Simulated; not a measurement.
**NiPtF6: one geometry, two states**

An SCF can end in more than one state. Here NiPtF6, a thin slab cut from a crystal, is run from each state found earlier: which lies lowest, and what else changes?

Program: an electronic-structure code. Level of theory: DFT, r2SCAN, plane waves, PAW. These are calculated values, not measurements.

## (1) The structure

Cell: a = 5.108 Å, b = 5.085 Å, c = 12.788 Å, α = 90.00°, β = 90.00°, γ = 61.24°. First neighbours, in Å: Ni1: 3 F at 2.14 to 2.37; F2: 1 Pt at 1.93, 1 Ni at 2.30; F3: 1 Pt at 1.87, 1 Ni at 2.14; F4: 1 Pt at 1.95, 1 Ni at 2.37; F5: 1 Pt at 1.99; F6: 1 Pt at 1.99; F7: 1 Pt at 1.87; Pt8: 6 F at 1.87 to 1.99.

Structure file:

```xyz
8
Lattice="5.1078 0.0000 0.0000 2.4463 4.4576 0.0000 0.0000 0.0000 12.7884" Properties=species:S:1:pos:R:3 pbc="T T T"
Ni    4.2652    2.3933    0.2947
F     3.1629    1.0316    1.7893
F     5.8293    2.2673    1.7570
F     3.5456    4.0723    1.8094
F     5.1271    0.9331    4.0982
F     5.0275    4.1637    3.9436
F     2.4650    2.4043    4.0054
Pt    1.6177    1.1259    2.9346
```

The states: A, no atom with a moment over 0.3 μB (no spin polarisation); B, Ni1 up (collinear spin). Each run reads its own saved solution as saved_state.

## (2) State A: the run

input.yaml

```yaml
crystal:
  lattice:
    - [5.10784, 0.0, 0.0]
    - [2.44626, 4.457618, 0.0]
    - [0.0, 0.0, 12.78842]
  atoms:
    - { symbol: Ni, position: [0.577888, 0.536902, 0.023048] }
    - { symbol: F, position: [0.508397, 0.231426, 0.139915] }
    - { symbol: F, position: [0.897641, 0.508644, 0.137391] }
    - { symbol: F, position: [0.256638, 0.913549, 0.141486] }
    - { symbol: F, position: [0.903507, 0.209337, 0.320462] }
    - { symbol: F, position: [0.536929, 0.934058, 0.308375] }
    - { symbol: F, position: [0.22427, 0.539369, 0.313209] }
    - { symbol: Pt, position: [0.195746, 0.25257, 0.22947] }
kpoints:
  mp_grid: { grid: [4, 4, 1], shift: [0.0, 0.5, 0.0] }
magnetization:
  spin_polarized: false
scf:
  occupations: { method: fermi_dirac }
  lower_state_search: "off"
  max_iter: 200
hamiltonian:
  pseudopotentials: { kind: paw }
  xc: r2scan
basis:
  ecutwfc: 500
  fft_grid_basis: typed
output:
  forces: true
  stress: true
  eigenvalues: true
  bader: true
  populations: true
  elf: true
  write_potential: true
  volumetric_format: npy
  dos:
    e_range: [-12, 8]
    de: 0.05
    projected: { site_lists: { F: [F], Ni: [Ni], Pt: [Pt] } }
    method: { smearing: { sigma: 0.1, scheme: gaussian } }
checkpoint:
  read: saved_state
```

## (4) Run from state B

Changes to input.yaml since step 2:

```diff
@@ -17,3 +17,3 @@
 magnetization:
-  spin_polarized: false
+  spin_polarized: true
 scf:
```

(Steps that only read results are left out.)

What does the calculation give? Wanted: for each run, free energy; largest site moment; size of the net moment; gap; pressure; largest force.

**Answer**, as computed:

```csv
state,free energy (meV/atom),largest site moment (μB),size of the net moment (μB/cell),gap (eV),pressure (GPa),largest force (eV/Å),SCF cycles
A,105.4,–,–,metal,-2.3,6.34,14
B,0.0,1.22,1.95,half-metal,-2.1,6.73,26
```

State B wins by 105.4 meV per atom over A. They differ in kind: A is a metal, B is a half-metal. Spin-orbit coupling, left out here, can change that for 5d elements. The atoms are far from rest (forces to 6.7 eV/Å), so order and character hold for this geometry alone. Not all runs allow spin: where it is off, the gap in energy is mostly the cost of forbidding moments, not two ends of one search.

Limits of this run: a 3d oxide or halide that comes out metallic without a U or exact exchange, which may be an insulator in nature; the exchange-correlation potential is rough where the density is thin; the k mesh is coarse for a cell without a gap; stress is the mean over slab and vacuum.

Cost: of two timed runs behind this (inputs of 8 atoms), the shorter took 2.2 min of wall time and the longer 5.4 min, on one thread (processor not recorded). The program was a development build.
